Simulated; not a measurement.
A single-point calculation of ZrSn2O4 in the borrowed CdGa2S4 type (No. 82) with a PAW code, at the level r2SCAN+rVV10. Cell and atoms come from a relaxation with r2SCAN+rVV10.

```yaml
crystal:
  lattice:
    - [-2.6034410168, 2.6034410168, 5.5558035388]
    - [2.6034410168, -2.6034410168, 5.5558035388]
    - [2.6034410168, 2.6034410168, -5.5558035388]
  atoms:
    - { symbol: Zr, position: [0.0, 0.0, 0.0] }
    - { symbol: Sn, position: [0.25, 0.75, 0.5] }
    - { symbol: Sn, position: [0.5, 0.5, 0.0] }
    - { symbol: O, position: [0.1574240813, 0.7159190185, 0.0705584632] }
    - { symbol: O, position: [0.9131343819, 0.8425759187, 0.5584949373] }
    - { symbol: O, position: [0.2840809815, 0.3546394446, 0.4415050627] }
    - { symbol: O, position: [0.6453605554, 0.0868656181, 0.9294415368] }
kpoints:
  mp_grid: { grid: [8, 8, 8] }
  band_path:
    path:
      - [0.0, 0.0, 0.0]
      - [0.0, 0.0, 0.5]
      - [0.25, 0.25, 0.25]
      - [0.0, 0.5, 0.0]
      - [0.5, 0.5, -0.5]
      - [0.3048961306, 0.6951038694, -0.3048961306]
      - [-0.3048961306, 0.3048961306, 0.3048961306]
      - [-0.1097922613, 0.1097922613, 0.5]
      - [0.5, 0.5, -0.1097922613]
    npoints: 1
hamiltonian:
  xc: r2scan
  dispersion: rvv10
scf:
  occupations: { method: fermi_dirac, width: 0.03 }
  n_extra_bands: 5
output:
  forces: true
  stress: true
  eigenvalues: true
```

The output follows, shortened, with numbered blanks.
```
Functional definition: r2SCAN+rVV10
Crystal: 7 atoms, lattice volume = 150.627 Å³
Basis set: ecut = 500 eV, 3821 PW (Γ)
Bands: 37, of which v1, the nominal top of the filled ones, is band 32 counted from 1 (31 counted from 0)
Symmetry: 4 space group operations
Space group: I-4 (ITA 82)
k-points: 78 of 512 (time reversal used)
rVV10 density: all electrons in the spheres
SCF 1 converged in 8 iterations: F = -18542.006999 eV  dr2 = 1.70e-8
Free energy (F): -18542.006999 eV
[1]
--- Per-component energies (eV) ---
  E_band       = -592.080770
  E_kinetic    = 1405.501262
  E_local      = -5469.204152
  E_nonlocal   = 199.312535
  E_hartree    = 2500.167361
  E_xc         = -1194.274473
  E_vxc        = -844.704895
  E_paw        = -11917.356675
  E_vpaw       = -937.518111
  E_vtau       = 54.189466
  E_ewald      = -4067.333966
  E_core_change = 1.178134
--- Forces (eV/Å), atoms counted from 1 ---
[2]
--- Stress (GPa, compression-positive) ---
        0.022606       0.000001       0.000000
       -0.000001       0.022606       0.000000
        0.000000       0.000000       0.049865
  P = ⅓ Tr σ = 0.0317 GPa (0.317 kbar)
--- Band table (eV; the first three rows and the last of 78) ---
[3]
```

The rows of the band table are 0: (0, 0, 0) = Γ, 1: (0, 0, 1/8), 2: (0, 0, 1/4), 77: (-1/2, -1/2, -1/2) = M.

Q: What stood in the gaps? They hold the forces, the Fermi energy and the band table.

A:
```
[1]
Fermi energy:    6.578548 eV
[2]
  atom   1  Zr      0.00000      0.00000      0.00000
  atom   2  Sn      0.00000      0.00000      0.00000
  atom   3  Sn      0.00000      0.00000      0.00000
  atom   4  O     -0.00272    -0.00746      0.00533
  atom   5  O       0.00746    -0.00272    -0.00533
  atom   6  O     -0.00746      0.00272    -0.00533
  atom   7  O       0.00272      0.00746      0.00533
[3]
  k-point 0: bands = […, 2.2934, 2.4290, 3.1589, 3.1589, 3.7383, 5.8997, 8.0602, 8.6243, 8.6243, 9.9088, …]
  k-point 1: bands = […, 2.3659, 2.6023, 3.0481, 3.1466, 3.8660, 5.9363, 7.8442, 8.5558, 8.8864, 9.7499, …]
  k-point 2: bands = […, 2.3482, 2.7731, 2.8819, 3.1120, 4.2769, 5.9490, 7.7381, 8.3269, 8.9899, 9.4533, …]
  k-point 77: bands = […, 2.2614, 2.5154, 3.2214, 3.2214, 4.4193, 4.7813, 7.9155, 7.9155, 8.0913, 9.8747, …]
```
Only the leading digits can be foreseen; the rest is this run's record.

The r2SCAN+rVV10 gap is indirect, 1.22 eV (Γ–S₀ (0.41 of the way from Γ) to S), below the direct gap of 1.41 eV at Γ–S₀ (0.82 of the way from Γ). Edges are sought over the mesh and the listed points. The mean stress is close to zero (0.03 GPa).

Run as `dft run input.yaml --threads 4 --pin off --max-ram 4608MiB --backend cpu --events-out ev --progress --plain --runs-dir out`. Wall time 38 s on 4 threads of Arm Neoverse V1 (shared host); peak host memory 1.5 GiB.

The cell comes from a prototype generator: it can be a known phase or a hypothetical one. Spin polarisation is off.

The runs are scalar-relativistic, without spin-orbit coupling.
